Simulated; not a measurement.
An ordered 8-atom cell of InGa3N4 on the zincblende lattice (R3m): a single-point calculation in a PAW code (PBE0). The cell was relaxed beforehand with r2SCAN.

Input file:
```yaml
crystal:
  lattice:
    - [1.6316718802, 0.9420461993, 10.7459637884]
    - [-1.6316718802, 0.9420461993, 10.7459637884]
    - [0.0, -1.8840923986, 10.7459637884]
  atoms:
    - { symbol: Ga, position: [0.9966840778, -0.0033159222, -0.0033159222] }
    - { symbol: Ga, position: [0.2503029764, 0.2503029764, 0.2503029764] }
    - { symbol: Ga, position: [0.5038372653, 0.5038372653, 0.5038372653] }
    - { symbol: In, position: [0.7504677569, 0.7504677569, 0.7504677569] }
    - { symbol: "N", position: [0.3105737452, 0.3105737452, 0.3105737452] }
    - { symbol: "N", position: [0.5641521034, 0.5641521034, 0.5641521034] }
    - { symbol: "N", position: [0.8178180728, 0.8178180728, 0.8178180728] }
    - { symbol: "N", position: [0.0561640021, 0.0561640021, 0.0561640021] }
kpoints:
  mp_grid: { grid: [6, 6, 6] }
  band_path:
    path:
      - [0.0, 0.0, 0.0]
      - [-0.5, -0.5, -0.5]
      - [-0.5, -0.1717901154, -0.8282098846]
      - [-0.1717901154, 0.1717901154, -0.5]
      - [0.0, 0.0, -0.5]
      - [0.0, 0.3358950577, -0.3358950577]
      - [-0.3358950577, 0.0, -0.6641049423]
      - [-0.5, 0.0, -0.5]
    npoints: 1
hamiltonian:
  xc: pbe0
scf:
  occupations: { method: fixed }
  n_extra_bands: 6
output:
  forces: true
  stress: true
  eigenvalues: true
```

Run as `dft run input.yaml --threads 4 --pin off --max-ram 6451MiB --backend cpu --events-out ev --progress --plain --runs-dir out`. Wall time 5.7 min on 4 threads of Arm Neoverse V1, with other jobs on the host, load about 0.6 per core; peak host memory 5 GiB.

Abridged output:
```
Pseudopotential: Ga, paw, valence charge 13, recommended cutoff 420 eV (normal)
Pseudopotential: In, paw, valence charge 13, recommended cutoff 420 eV (normal)
Pseudopotential: N, paw, valence charge 5, recommended cutoff 420 eV (normal)
Functional definition: PBE0
  parameter a = 0.25
  parameter kappa = 0.804
  parameter beta = 0.06672455060314922
  exchange = (1 - a)*pbe_x(kappa = kappa, mu = beta*pi^2/3) + a*exact_x
  correlation = pbe_c(beta = beta)
Crystal: 8 atoms, lattice volume = 99.106 Å³
Basis set: ecut = 420 eV, 1973 PW (Γ), FFT grids on a1−a3, a2−a3, a3
Bands: 42, of which v1, the nominal top of the filled ones, is band 36 counted from 1 (35 counted from 0)
Symmetry: 6 space group operations
Space group: R3m (ITA 160)
k-points: 32 of 216 (time reversal used)
preconditioner: auto → none  [insulator: Δε(μ)=2.289 eV  ℏωp=31.6 eV]
hybrid outer 1: dexx = +4.952e-2 eV, tail = 1.35e-4 eV
hybrid outer 2: dexx = +3.088e-6 eV, tail = 6.78e-8 eV, Δε = 4.71e-3 eV, ΔF = 2.26e-2 eV/Å
hybrid outer 3: dexx = +1.505e-9 eV, tail = 1.24e-9 eV, Δε = 9.17e-5 eV, ΔF = 2.66e-4 eV/Å
NSCF: frozen V_eff on 8 k-points
hybrid SCF converged: 3 outer / 16 inner (+5 warm-up)
Free energy (F): -18489.747827 eV
Fermi energy:    8.823671 eV
--- Forces (eV/Å), atoms counted from 1 ---
  atom   1  Ga      0.00000      0.00000    -0.01635
  atom   2  Ga      0.00000      0.00000      0.01660
  atom   3  Ga      0.00000      0.00000      0.02392
  atom   4  In      0.00000      0.00000    -0.09631
  atom   5  N       0.00000      0.00000    -0.01097
  atom   6  N       0.00000      0.00000    -0.01859
  atom   7  N       0.00000      0.00000    -0.11987
  atom   8  N       0.00000      0.00000      0.22156
--- Stress (GPa, compression-positive) ---
       -0.613539       0.000000       0.000000
        0.000000      -0.613539       0.000000
        0.000000       0.000000      -0.836701
  P = ⅓ Tr σ = -0.6879 GPa (-6.879 kbar)
--- Band table (eV; the first three rows and the last of 32) ---
  k-point 0: bands = […, 7.7724, 8.0771, 8.0771, 8.4638, 8.8237, 8.8237, 11.2031, 13.8659, 14.1426, 14.7951, …]
  k-point 1: bands = […, 6.8604, 7.2436, 7.4121, 7.8745, 8.2946, 8.5137, 12.7270, 14.6619, 15.2975, 16.0211, …]
  k-point 2: bands = […, 6.0476, 6.3908, 6.4450, 7.3355, 7.5725, 7.9133, 13.7896, 14.8461, 15.3383, 16.1349, …]
  k-point 31: bands = […, 7.6706, 7.6706, 8.1736, 8.1736, 8.7953, 8.7953, 12.1830, 12.8722, 14.5527, 14.7938, …]
```

The rows of the band table are 0: (0, 0, 0) = Γ, 1: (0, 0, 1/6), 2: (0, 0, 1/3), 31: (-1/2, -1/2, -1/2) = T.

Levels at the listed points, from bands.tsv (eV from the Fermi energy, bands near the gap, counted from 0):
```tsv
# k_distance	band_31	band_32	band_33	band_34	band_35	band_36	band_37	band_38	band_39
# fermi_ev = 8.823671
# [0, 0, 0] at k_distance = 0.000000
# [-0.5, -0.5, -0.5] at k_distance = 0.292351
# [-0.5, -0.1717901154, -0.8282098846] at k_distance = 1.556210
# [-0.1717901154, 0.1717901154, -0.5] at k_distance = 1.754084
# [0, 0, -0.5] at k_distance = 2.415607
# [0, 0.3358950577, -0.3358950577] at k_distance = 3.069690
# [-0.3358950577, 0, -0.6641049423] at k_distance = 3.265338
# [-0.5, 0, -0.5] at k_distance = 3.897268
# levels_relative_to = fermi_ev
0.000	-0.747	-0.747	-0.360	0.000	0.000	2.379	5.042	5.319	5.971
0.292	-1.153	-0.650	-0.650	-0.028	-0.028	3.359	4.049	5.729	5.970
1.556	-3.870	-2.658	-2.601	-2.282	-2.236	6.629	7.273	7.626	8.169
1.754	-3.870	-2.658	-2.601	-2.282	-2.236	6.629	7.273	7.626	8.169
2.416	-2.729	-2.268	-2.128	-1.753	-1.202	5.149	5.509	6.410	7.002
3.070	-3.855	-2.737	-2.537	-2.334	-2.176	6.630	7.312	7.569	8.153
3.265	-3.855	-2.737	-2.537	-2.334	-2.176	6.630	7.312	7.569	8.153
3.897	-3.113	-2.463	-2.047	-1.363	-1.084	4.587	5.768	6.572	6.819
```
In order the rows are Γ, T, H₂, H₀, L, S₀, S₂, F.

With PBE0 the gap is 2.38 eV and direct, at Γ. The gap is the least over the mesh and the extra points. With the atoms held, the mean pressure is -0.7 GPa (compression positive). The stress of a hybrid is loosely converged here. The largest force is 0.22 eV/Å.

Spin-unpolarised throughout. Whether this structure exists isn't addressed.

No spin-orbit coupling is included; it can move band edges with weight on the heavy atoms by tenths of an eV.
